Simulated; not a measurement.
Structure relaxation of SrCuCl₆

Theory: DFT PBE, scalar-relativistic, plane waves, PAW.

The start puts SrCuCl₆ on the sites of a reported ZrTiF6 cell (Fm-3m, No. 225), with Sr in place of Zr, Cu in place of Ti, Cl in place of F, at a guessed volume.

The final relaxation ran on this input, with the default PAW datasets:

```yaml
crystal:
  lattice:
    - [0.0, 5.2450628206, 5.2450628206]
    - [5.2450628206, 0.0, 5.2450628206]
    - [5.2450628206, 5.2450628206, 0.0]
  atoms:
    - { symbol: Sr, position: [0.0, 0.0, 0.0] }
    - { symbol: Cu, position: [0.5, 0.5, 0.5], spin: 0.85 }
    - { symbol: Cl, position: [0.276219707, 0.276219707, 0.723780293], spin: 0.3 }
    - { symbol: Cl, position: [0.723780293, 0.723780293, 0.276219707], spin: 0.3 }
    - { symbol: Cl, position: [0.723780293, 0.276219707, 0.276219707], spin: 0.3 }
    - { symbol: Cl, position: [0.276219707, 0.723780293, 0.723780293], spin: 0.3 }
    - { symbol: Cl, position: [0.276219707, 0.723780293, 0.276219707], spin: 0.3 }
    - { symbol: Cl, position: [0.723780293, 0.276219707, 0.723780293], spin: 0.3 }
basis:
  ecutwfc: 420
kpoints:
  mp_grid: { grid: [6, 6, 6] }
hamiltonian:
  xc: pbe
scf:
  occupations: { method: gaussian, width: 0.1 }
output:
  forces: true
  stress: true
  eigenvalues: true
  populations: true
magnetization:
  spin_polarized: true
relax:
  adjacent_minimum: "off"
  f_tol: 0.01
  max_steps: 80
  cell: { stress_tol: 0.05 }
```

Launched as:

```bash
dft run input.yaml --threads 1 --pin off --max-ram 2560MiB --backend cpu --events-out ev --progress --plain --runs-dir out
```

It took 3.2 min on 1 thread of Arm Neoverse V1 (shared host), peak memory 0.68 GiB.

End of the output:

```
SCF converged after 8 iterations
Magnetization: 2.9916 μB (36.9958 up, 34.0042 down)
Absolute magnetization: 3.0765 μB (∫|ρ↑−ρ↓|, with the PAW one-centre terms)
Spin contamination: 0.0032 ħ² per cell (⟨S²⟩ above its minimum at these occupations)
Per-site moments (μB) at R_I (Å): [(0.033669, 1.191020), (0.778186, 0.965137), (0.272388, 0.965137), (0.272388, 0.965137), (0.272388, 0.965137), (0.272388, 0.965137), (0.272388, 0.965137), (0.272388, 0.965137)]
Free energy (F): -16653.044642 eV
Harris-Foulkes:  -16653.044642 eV  (|F-HF|=1.46e-11)
Internal energy: -16653.006652 eV  (E = F + TS)
E sigma→0 (E₀):  -16653.025647 eV
Entropy (-TS):   -0.037990 eV (-4.749 meV/atom)
Fermi energy:    -0.402640 eV
--- Per-component energies (eV) ---
  E_band       = -1069.992012
  E_kinetic    = 1500.692824
  E_local      = -11112.734802  (includes V_loc(G=0)·N_el)
  E_nonlocal   = 755.744366
  E_hartree    = 4623.477462
  E_xc         = -900.233420
  E_vxc        = -1002.263401  (∫ρ·V_xc dr)
  E_paw        = -8305.110883  (= ΣΔE_a)
  E_vpaw       = -458.387084  (= ΣTr[D̂ρ^β])
  E_aug_tail   = 0.000833  (compensation charges beyond the density's cutoff)
  E_ewald      = -3214.843031
  E_smearing   = -0.037990  (= −TS)
  E_closure    =  0.000000  (closes the sum)
  Σ components = -16653.044642   (vs F -16653.044642, Δ=0.00e0)
--- Forces (eV/Å), atoms counted from 1 ---
  atom   1  Sr     0.00000000     0.00000000     0.00000000
  atom   2  Cu     0.00000000     0.00000000     0.00000000
  atom   3  Cl     0.00000000     0.00000000     0.00008927
  atom   4  Cl     0.00000000     0.00000000    -0.00008927
  atom   5  Cl     0.00008927     0.00000000     0.00000000
  atom   6  Cl    -0.00008927     0.00000000     0.00000000
  atom   7  Cl     0.00000000     0.00008927     0.00000000
  atom   8  Cl     0.00000000    -0.00008927     0.00000000
  max |Σ_I F_I| component: 2.17e-18 eV/Å
--- Stress (GPa, compression-positive) ---
       -0.000025       0.000000       0.000000
        0.000000      -0.000025       0.000000
        0.000000       0.000000      -0.000025
  P = ⅓ Tr σ =  0.0000 GPa ( 0.000 kbar)
  k-point 0 ↑: bands = ["-113.8780", "-71.2034", "-71.2034", "-71.2034", "-33.8082", "-15.9556", "-15.9556", "-15.9556", "-14.3399", "-13.5977", "-13.5977", "-13.5977", "-13.5819", "-13.5819", "-4.9911", "-4.6926", "-4.6926", "-3.7642", "-3.7642", "-3.7642", "-3.1618", "-3.1618", "-3.1618", "-1.9051", "-1.9051", "-1.9051", "-1.1858", "-1.1858", "-1.1858", "-1.0826", "-1.0826", "-1.0826", "-0.9729", "-0.9729", "-0.5474", "-0.5474", "-0.5474", "4.7175", "5.8904", "5.8904", "5.8904", "6.1511", "7.2415", "7.9065", "7.9065"]
  k-point 1 ↑: bands = ["-113.8780", "-71.2034", "-71.2034", "-71.2034", "-33.8082", "-15.9607", "-15.9545", "-15.9545", "-14.2994", "-13.6686", "-13.6686", "-13.6394", "-13.5115", "-13.5115", "-4.9079", "-4.6789", "-4.6789", "-3.7578", "-3.7555", "-3.7555", "-3.2349", "-3.1839", "-3.1839", "-1.8830", "-1.8733", "-1.8733", "-1.2454", "-1.2454", "-1.2048", "-1.1615", "-1.1615", "-1.1598", "-0.8436", "-0.8436", "-0.5954", "-0.5954", "-0.5801", "4.9747", "5.8986", "5.9455", "5.9455", "6.2915", "7.3932", "7.4965", "7.4965"]
  k-point 2 ↑: bands = ["-113.8780", "-71.2034", "-71.2034", "-71.2034", "-33.8082", "-15.9706", "-15.9525", "-15.9525", "-14.1987", "-13.7427", "-13.7261", "-13.7261", "-13.4548", "-13.4548", "-4.7104", "-4.6502", "-4.6502", "-3.7436", "-3.7377", "-3.7377", "-3.4131", "-3.2306", "-3.2306", "-1.8165", "-1.7783", "-1.7783", "-1.4595", "-1.4184", "-1.4184", "-1.1476", "-1.1476", "-1.0968", "-0.8046", "-0.8046", "-0.6563", "-0.6185", "-0.6185", "5.5647", "5.9614", "6.0485", "6.0485", "6.6524", "7.2362", "7.2362", "7.3020"]
  k-point 15 ↓: bands = ["-112.8360", "-70.1912", "-70.1912", "-70.1912", "-33.7821", "-15.9060", "-15.9051", "-15.9047", "-13.9038", "-13.3837", "-13.2558", "-13.2541", "-13.2402", "-13.1241", "-4.4345", "-3.7855", "-3.6362", "-3.3507", "-3.3100", "-3.2919", "-2.9182", "-2.7095", "-2.6644", "-1.5379", "-1.3768", "-1.1440", "-1.1174", "-1.0989", "-1.0847", "-0.9768", "-0.9398", "-0.8572", "-0.7844", "-0.5843", "-0.3441", "-0.2927", "0.0294", "5.5186", "6.0728", "6.2799", "6.4058", "7.3014", "7.6966", "7.8219", "8.0648"]
--- Relaxed structure (4 steps of the walk, 4 accepted, 1 SCFs on fresh bases) ---
  F+E_penalty+E_count = -16653.04464179 eV   max|allowed force component| = 8.927e-5 eV/Å   (the final SCF, on the basis selected at the relaxed cell)
  cell:  # Å, volume = 285.6273 Å³
    - [0.000000, 5.227049, 5.227049]
    - [5.227049, 0.000000, 5.227049]
    - [5.227049, 5.227049, 0.000000]
  atoms:
    - { symbol: Sr, position: [0.000000, 0.000000, 0.000000] }
    - { symbol: Cu, position: [0.5, 0.5, 0.5] }
    - { symbol: Cl, position: [0.276190, 0.276190, 0.723810] }
    - { symbol: Cl, position: [0.723810, 0.723810, 0.276190] }
    - { symbol: Cl, position: [0.723810, 0.276190, 0.276190] }
    - { symbol: Cl, position: [0.276190, 0.723810, 0.723810] }
    - { symbol: Cl, position: [0.276190, 0.723810, 0.276190] }
    - { symbol: Cl, position: [0.723810, 0.276190, 0.723810] }
--- Löwdin populations: 8 sites ---
  site symbol q [e]    m [muB]
     0     Sr      8.2851     0.0202
     1     Cu     17.8348     0.6651
     2     Cl      7.4164     0.3813
     3     Cl      7.4164     0.3813
     4     Cl      7.4164     0.3813
     5     Cl      7.4164     0.3813
     6     Cl      7.4164     0.3813
     7     Cl      7.4164     0.3813
  spilling = 0.005374 (of n_electrons = 71.000000)
```

Total energies depend on the potentials used, so only differences within one code and one set of settings carry meaning.

The result has space group Fm-3m (No. 225). Sr is coordinated by 6 Cl at 2.89 Å; Cu is coordinated by 6 Cl at 2.34 Å; Cl has 1 Cu at 2.34 Å.

Against the elements it lies at -0.87 eV/atom. Formation energies are uncorrected and refer to the elements' standard structures at the same level (Cl₂ as a molecule).

The k mesh leaves about 4 meV/atom of noise in metals.

A structure relaxed within its symmetry needn't be a true minimum.